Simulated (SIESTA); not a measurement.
Runs of SIESTA 5.4.2 on PdCl2. The structure is cubic, space group Fm-3m (No. 225). Conventional cell: a = 6.399 Å, b = 6.399 Å, c = 6.399 Å, α = 90.00°, β = 90.00°, γ = 90.00°. Pd (site symmetry m-3m) has 8 Cl at 2.77 Å as nearest neighbours. Around Cl (site symmetry -43m) lie 4 Pd at 2.77 Å. The cell comes from a database or a generator and needn't be the stable form of this composition.

| task | level | potentials or basis | spin | U | fixed moment (μB) | cell | k mesh | hubbard projector method | optimiser | force tolerance | density-matrix tolerance | hamiltonian tolerance | other keys | gap on the mesh (eV) | pressure (GPa) | moment (μB) |
| --- | --- | --- | --- | --- | --- | --- | --- | --- | --- | --- | --- | --- | --- | --- | --- | --- |
| relaxation of cell and atoms | LDA+U | PseudoDojo 0.4 standard (LDA files), DZP (energy shift 0.002 Ry) | collinear, random start | Pd d U = 1 eV | - | relaxed | 6 × 6 × 6 | 1 | CG | 0.02 eV/Å | 1e-06 | 0.1 eV | dm_tol = 1e-06; h_tol = 0.1 | none | -0.1 | 0.00 |
| density of states | PBE | PseudoDojo 0.4 standard (PBE files), DZP (energy shift 0.002 Ry) | collinear, ferromagnetic start | - | - | as given | 6 × 6 × 6 | - | - | - | - | - | - | none | -1.1 | 0.00 |
| atomic charges | PBEsol+U | PseudoDojo 0.4 standard (PBE files, fully relativistic), DZ (energy shift 0.002 Ry) | non-collinear, zero start, SOC | Pd d U = 6 eV | - | as given | 5 × 5 × 5 | 1 | - | - | - | - | diag = Divide-and-Conquer-2stage; btype = splitgauss; pp_xc = pbe | none | -2.6 | 0.00 |
| single point | PBEsol+U | PseudoDojo 0.4 standard (PBEsol files), DZP (energy shift 0.002 Ry) | collinear, zero start | Pd d U = 4.5 eV | - | as given | 6 × 6 × 6 | 1 | - | - | - | - | - | none | (a) | 0.00 |
| density of states | RPBE+U | PseudoDojo 0.4 standard (PBE files), DZ (energy shift 0.002 Ry) | collinear, ferromagnetic start | Pd d U = 1 eV | 0.0 | as given | 6 × 6 × 6 | 2 | - | - | - | - | - | - | 3.5 | 0.00 |

Alike in all rows: smearing fermi-dirac 0.05 eV; grid cutoff 800 Ry; energy shift 0.002 Ry.

Estimate the missing entries.

(a) -5.5.

Caveats: semicore shells carry a single zeta, which can move pressures by several GPa and volumes by a few percent; the basis of atomic orbitals isn't converged, which shifts pressures, moduli and gaps; the basis has no polarisation orbitals (some runs); the potentials were made for another functional, which shifts forces and pressure (some runs); the total moment is fixed, so each spin has its own Fermi level (some runs).

A k mesh can miss the band edges, and rows without SOC leave out spin-orbit coupling on Pd.

A gap of «none» marks a metal or a gap under the smearing width.

Timing: 5 timed runs behind this (inputs of 3 atoms) took 60 s to 19 min of wall time each (median 5.3 min), on one thread of Arm Neoverse N1. For example: PBEsol+U single point, 5.3 min; LDA+U cell relaxation, 19 min. Launch command of the longest: `siesta < PdCl2.fdf > PdCl2.out 2>&1`. This isn't a like-for-like benchmark. The hosts were shared, so the times are rough.
